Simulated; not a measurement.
Computed with an electronic-structure code, DFT PBE, scalar-relativistic, plane waves, PAW. All cells share a 420 eV cutoff and Γ-centred k meshes spaced at most about 0.3 Å⁻¹ (about 0.25 or finer for metals, 2π included). No spin polarisation.

Temperature and zero-point effects are left out.

Two relaxed structures of CoSi8Ni3:

A.

```xyz
12
Lattice="3.8368 0.0000 0.0000 0.0000 3.8368 0.0000 0.0000 0.0000 10.7535" Properties=species:S:1:pos:R:3 pbc="T T T"
Co    0.0000    0.0000    5.3767
Si    1.9184    0.0000    9.4006
Si    0.0000    1.9184    6.6893
Si    1.9184    0.0000    4.0641
Si    0.0000    1.9184    1.3528
Si    1.9184    0.0000    6.6893
Si    0.0000    1.9184    4.0641
Si    1.9184    0.0000    1.3528
Si    0.0000    1.9184    9.4006
Ni    0.0000    0.0000    0.0000
Ni    1.9184    1.9184    8.0818
Ni    1.9184    1.9184    2.6716
```

B.

```xyz
12
Lattice="5.4096 0.0000 0.0000 0.0000 5.4096 0.0000 0.0000 0.0000 5.4096" Properties=species:S:1:pos:R:3 pbc="T T T"
Co    2.7048    2.7048    2.7048
Si    4.0465    1.3631    1.3631
Si    1.3631    1.3631    4.0465
Si    4.0465    4.0465    4.0465
Si    1.3631    4.0465    1.3631
Si    1.3631    4.0465    4.0465
Si    4.0465    4.0465    1.3631
Si    1.3631    1.3631    1.3631
Si    4.0465    1.3631    4.0465
Ni    2.7048    0.0000    0.0000
Ni    0.0000    0.0000    2.7048
Ni    0.0000    2.7048    0.0000
```

Question: Which placement of the atoms is lower in energy, and by how much?

Answer: They are level within the accuracy (3 meV/atom apart, with B the lower in these runs). The two share one framework of sites and differ in which element sits where. A has space group P4/mmm (No. 123), 13.2 Å³/atom and no gap on its mesh; B has space group Pm-3m (No. 221), 13.2 Å³/atom and no gap. Counting Si atoms around Co and Ni (those within 1.25 times the shortest such distance or 1.15 times the sum of covalent radii), A and B both have Co 8, Ni 8. In A, Co has 8 Si at 2.32 Å; Si on its first site has 4 Ni at 2.33–2.35 Å and 6 Si at 2.71 Å; around Ni on a site of symmetry 4/mmm lie 8 Si at 2.35 Å; 2 more sites not described. In B, around Co lie 8 Si at 2.32 Å; Si has 1 Co at 2.32 Å, 3 Ni at 2.35 Å and 6 Si at 2.68–2.73 Å; around Ni lie 8 Si at 2.35 Å. Both come from invented guesses. Shaken at random and relaxed again, A came back.

The k mesh leaves some 4 meV/atom of noise in the energy of each metallic cell. Cells without such a test can be saddle points.
